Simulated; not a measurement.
**A trial form of Sn**

Level of theory: DFT PBE, scalar-relativistic, plane waves, PAW. Cutoff 420 eV, Gaussian smearing, Γ-centred meshes. Cell and atoms relax first on a coarse mesh and then on a finer one. In between, the cell is made exact in the group found at 0.06 Å. In metals the finer mesh still leaves noise of several meV/atom or more. The steps can't lower the symmetry of their start. No spin polarisation.

The guess for Sn was made by a generator: 4-connected net of one element (P6_222, No. 180). Its size is a rough estimate.

```
Sn
1.0
     4.44953    0.00000    0.00000
    -2.22477    3.85341    0.00000
     0.00000    0.00000    5.00094
Sn
3
Direct
  0.00000 0.50000 0.66667
  0.50000 0.50000 0.33333
  0.50000 0.00000 0.00000
```

Energies count from the standard state of Sn at the same level. The references include grey tin.

Task: What does it relax into?

Result: The symmetry stays P6_222 (No. 180). The volume per atom grows by 15.3 %, from 28.6 to 33.0 Å³. The shortest distance goes from 2.78 Å (Sn–Sn) to 2.91 Å (Sn–Sn). The energy falls by about 0.11 eV/atom (the start's value is from the coarse mesh). Conventional cell: a = 4.748 Å, c = 5.065 Å. Sn is surrounded by 4 Sn at 2.91 Å.

```
Sn
1.0
     4.74767    0.00000    0.00000
    -2.37384    4.11161    0.00000
     0.00000    0.00000    5.06485
Sn
3
Cartesian
  -1.1869 2.0558 3.3766
  1.1869 2.0558 1.6883
  2.3738 0.0000 0.0000
```

Task: Give its energy and gap.

Result:

- Energy over the standard state: +0.10 eV/atom
- Gap on the 12×12×10 mesh of the 3-atom cell: 0 eV (a metal)

It lies above the standard state, so it could only be metastable.

The last run used Gaussian smearing of 0.10 eV. A structure relaxed within its symmetry needn't be a true minimum. In all, the 3 runs took 2.4 min on 1 thread of Arm Neoverse V1, on a shared host.
